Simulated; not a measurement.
An input:

```yaml
crystal:
  lattice:
    - [0.0, 3.0799760835, 3.0799760835]
    - [3.0799760835, 0.0, 3.0799760835]
    - [3.0799760835, 3.0799760835, 0.0]
  atoms:
    - { symbol: Au, position: [0.125, 0.125, 0.125] }
    - { symbol: Au, position: [0.875, 0.875, 0.875] }
hamiltonian:
  xc: pbe
  pseudopotentials:
    kind: paw_fr
    paw:
      Au: "pseudopotentials/Au.paw"
basis:
  ecutwfc: 420
  fft_grid_basis: typed
kpoints:
  mp_grid: { grid: [9, 9, 9], shift: [0, 0, 0] }
magnetization:
  noncollinear: true
  spin_orbit: true
scf:
  occupations: { method: fermi_dirac, width: 0.1 }
output:
  write_density: true
  write_potential: true
  elf: true
  volumetric_format: npy
```

Terminal output

```
Engine: dft, x86_64-unknown-linux-gnu
Pseudopotentials: kind: paw_fr
Pseudopotential: Au, paw_fr, valence charge 19, recommended cutoff 420 eV (normal) 
Functional definition: PBE
  parameter kappa = 0.804
  parameter beta = 0.06672455060314922
  exchange = pbe_x(kappa = kappa, mu = beta*pi^2/3)
  correlation = pbe_c(beta = beta)
non-collinear run that drives no moment, with spin-orbit: no starting moment large enough to seed its density (crystal.atoms[].spin), no starting occupations that ask for one, no magnetisation constraint and no magnetic field, so the semilocal B_xc is pinned to zero
Crystal: 2 atoms, lattice volume = 58.435 Å³
Basis set: ecut = 420 eV, 1139 PW (Γ)
Bands: 46, of which v1, the nominal top of the filled ones, is band 38 counted from 1 (37 counted from 0)
Symmetry: 48 space group operations + 48 with time reversal
Magnetic group: BNS 227.129 (UNI 1631), of the structure as read, at distance tolerance 3.9e-5 Å
k-points: 35 of 729
Projection manifold: j_resolved (fully-relativistic pseudo-atomic orbitals)
Non-local potential: Au, projectors of the file, l = 0: 3, l = 1: 4, l = 2: 4, l = 3: 2
PAW form: soft (Blöchl's): semilocal exchange-correlation on the pseudo side does not see the compensation charge
PAW one-centre angular grid: Au, 590 points (default); XC on 64 Gauss nodes
Initial density: superposition of atomic densities (chi_scale 0.1, normalization cell)
Initial wavefunctions: pseudopotential atomic-orbital guess
Functional: x = pbe(κ = 0.804, μ = 0.2195149727645171), c = pbe(β = 0.06672455060314922)
SCF iter   1: F=—  HF=-26372.570416 eV  |F-HF|=—  |Δ(HF+E_count)|=         —  Δρ=4.77e-2  dr2=1.55e0  dr2_m=0.00e0 (ungated)  ethr=3.10e-3  |M|=0.00e0 ∫|m|=0.00e0 μB  |m|>n=0.0e0 m-floor=0.0e0 τ_xc=0.0e0  β_m=0.30  ⟨swp⟩=8.5  Hψ=3799  notcnv=0  defer=8
SCF iter   2: F=—  HF=-26372.300564 eV  |F-HF|=—  |Δ(HF+E_count)|=   2.70e-1  Δρ=3.05e-2  dr2=6.40e-1  dr2_m=0.00e0 (ungated)  ethr=3.10e-3  |M|=0.00e0 ∫|m|=0.00e0 μB  |m|>n=0.0e0 m-floor=0.0e0 τ_xc=0.0e0  β_m=0.54  ⟨swp⟩=2.0  Hψ=1034  notcnv=0  defer=60
SCF iter   3: F=—  HF=-26372.144604 eV  |F-HF|=—  |Δ(HF+E_count)|=   1.56e-1  Δρ=6.46e-3  dr2=1.48e-2  dr2_m=0.00e0 (ungated)  ethr=1.68e-3  |M|=0.00e0 ∫|m|=0.00e0 μB  |m|>n=0.0e0 m-floor=0.0e0 τ_xc=0.0e0  β_m=0.71  ⟨swp⟩=2.1  Hψ=1269  notcnv=0  defer=62
SCF iter   4: F=—  HF=-26372.146302 eV  |F-HF|=—  |Δ(HF+E_count)|=   1.70e-3  Δρ=2.16e-3  dr2=2.89e-3  dr2_m=0.00e0 (ungated)  ethr=3.88e-5  |M|=0.00e0 ∫|m|=0.00e0 μB  |m|>n=0.0e0 m-floor=0.0e0 τ_xc=0.0e0  β_m=0.85  ⟨swp⟩=2.0  Hψ=1586  notcnv=0  defer=66
SCF iter   5: F=—  HF=-26372.145638 eV  |F-HF|=—  |Δ(HF+E_count)|=   6.64e-4  Δρ=3.10e-4  dr2=6.40e-5  dr2_m=0.00e0 (ungated)  ethr=7.62e-6  |M|=0.00e0 ∫|m|=0.00e0 μB  |m|>n=0.0e0 m-floor=0.0e0 τ_xc=0.0e0  β_m=0.84  ⟨swp⟩=2.0  Hψ=1130  notcnv=0  defer=66
SCF iter   6: F=—  HF=-26372.145613 eV  |F-HF|=—  |Δ(HF+E_count)|=   2.49e-5  Δρ=2.95e-5  dr2=4.96e-7  dr2_m=0.00e0 (ungated)  ethr=1.68e-7  |M|=0.00e0 ∫|m|=0.00e0 μB  |m|>n=0.0e0 m-floor=0.0e0 τ_xc=0.0e0  β_m=0.90  ⟨swp⟩=2.0  Hψ=1161  notcnv=0  defer=66
SCF iter   7: F=-26372.145613 eV  HF=-26372.145613 eV  |F-HF|=4.04e-9  |Δ(HF+E_count)|=   5.21e-8  Δρ=3.41e-6  dr2=6.89e-9  dr2_m=0.00e0 (ungated)  ethr=2.63e-10  |M|=0.00e0 ∫|m|=0.00e0 μB  |m|>n=0.0e0 m-floor=0.0e0 τ_xc=0.0e0  ⟨swp⟩=8.5  Hψ=2619  notcnv=0
SCF 1 converged in 7 iterations: F = -26372.145613 eV  dr2 = 6.89e-9
SCF converged after 7 iterations
Magnetization: |M| = 0.0000 μB,  M = (+0.0000, +0.0000, +0.0000) μB
Absolute magnetization: 0.0000 μB (∫|m|)
  site 0: m = (+0.0000, +0.0000, +0.0000) μB, |m| = 0.0000 μB  (R = 1.10 Å)
  site 1: m = (+0.0000, +0.0000, +0.0000) μB, |m| = 0.0000 μB  (R = 1.10 Å)
Free energy (F): -26372.145613 eV
Harris-Foulkes:  -26372.145613 eV  (|F-HF|=4.04e-9)
Internal energy: -26372.118243 eV  (E = F + TS)
E sigma→0 (E₀):  -26372.131928 eV
Entropy (-TS):   -0.027370 eV (-13.685 meV/atom)
Fermi energy:    9.358189 eV
--- Per-component energies (eV) ---
  E_band       = -813.774122
  E_kinetic    = 1208.698128
  E_local      = -5581.364261  (includes V_loc(G=0)·N_el)
  E_nonlocal   = 121.807113
  E_hartree    = 2348.800906
  E_xc         = -454.105235
  E_vxc        = -547.540113  (∫ρ·V_xc dr)
  E_paw        = -19470.136266  (= ΣΔE_a)
  E_vpaw       = -712.986403  (= ΣTr[D̂ρ^β])
  E_aug_tail   = 0.002636  (compensation charges beyond the density's cutoff)
  E_ewald      = -4545.821263
  E_smearing   = -0.027370  (= −TS)
  E_closure    = -0.000000  (closes the sum)
  Σ components = -26372.145613   (vs F -26372.145613, Δ=0.00e0)
--- Band table (eV; the first three rows and the last of 35) ---
  k-point 0: bands = ["-94.9348", "-94.9348", "-94.9080", "-94.9080", "-58.7169", "-58.7169", "-58.6395", "-58.6395", "-42.2618", "-42.2618", "-42.2618", "-42.2618", "-42.0630", "-42.0630", "-42.0630", "-42.0630", "3.4012", "3.4012", "4.7867", "4.7867", "4.7867", "4.7867", "4.9378", "4.9378", "4.9378", "4.9378", "5.6487", "5.6487", "7.0123", "7.0123", "7.0123", "7.0123", "7.4861", "7.4861", "8.1463", "8.1463", "8.1463", "8.1463", "17.1792", "17.1792", "17.7529", "17.7529", "19.1214", "19.1214", "19.1714", "19.1714"]
  k-point 1: bands = ["-94.9342", "-94.9342", "-94.9087", "-94.9087", "-58.7152", "-58.7152", "-58.6412", "-58.6412", "-42.2640", "-42.2640", "-42.2561", "-42.2561", "-42.0689", "-42.0689", "-42.0608", "-42.0608", "3.5384", "3.5384", "4.7385", "4.7385", "4.7828", "4.7828", "4.9215", "4.9215", "5.0019", "5.0019", "5.7214", "5.7214", "6.9619", "6.9619", "7.0268", "7.0268", "7.4681", "7.4681", "8.1447", "8.1447", "8.1574", "8.1574", "15.8185", "15.8185", "17.2811", "17.2811", "18.1218", "18.1218", "18.5471", "18.5471"]
  k-point 2: bands = ["-94.9326", "-94.9326", "-94.9103", "-94.9103", "-58.7104", "-58.7104", "-58.6461", "-58.6461", "-42.2693", "-42.2693", "-42.2396", "-42.2396", "-42.0857", "-42.0857", "-42.0556", "-42.0556", "3.8990", "3.8990", "4.6998", "4.6998", "4.7969", "4.7969", "4.8939", "4.8939", "5.0710", "5.0710", "5.8701", "5.8701", "6.8912", "6.8912", "7.0817", "7.0817", "7.4647", "7.4647", "8.1350", "8.1350", "8.1584", "8.1584", "13.5079", "13.5079", "16.3823", "16.3823", "17.6316", "17.6316", "17.8780", "17.8780"]
  k-point 34: bands = ["-94.9232", "-94.9232", "-94.9197", "-94.9197", "-58.6836", "-58.6836", "-58.6733", "-58.6733", "-42.2719", "-42.2719", "-42.1744", "-42.1744", "-42.1514", "-42.1514", "-42.0534", "-42.0534", "4.5394", "4.5394", "4.6443", "4.6443", "4.7852", "4.7852", "5.0147", "5.0147", "5.9242", "5.9242", "6.3603", "6.3603", "6.6181", "6.6181", "6.8078", "6.8078", "8.1655", "8.1655", "8.4966", "8.4966", "9.1797", "9.1797", "9.9352", "9.9352", "11.8640", "11.8640", "12.7514", "12.7514", "19.9727", "19.9727"]
```

Launched by

```sh
dft run input.yaml --threads 1 --pin off --max-ram 3584MiB --backend cpu --events-out ev --progress --plain --runs-dir out
```

On 1 thread of Intel(R) Xeon(R) Platinum 8259CL CPU @ 2.50GHz (Skylake/Cascade Lake) (shared host) this took about 22 s of wall time and 20 s of CPU time.
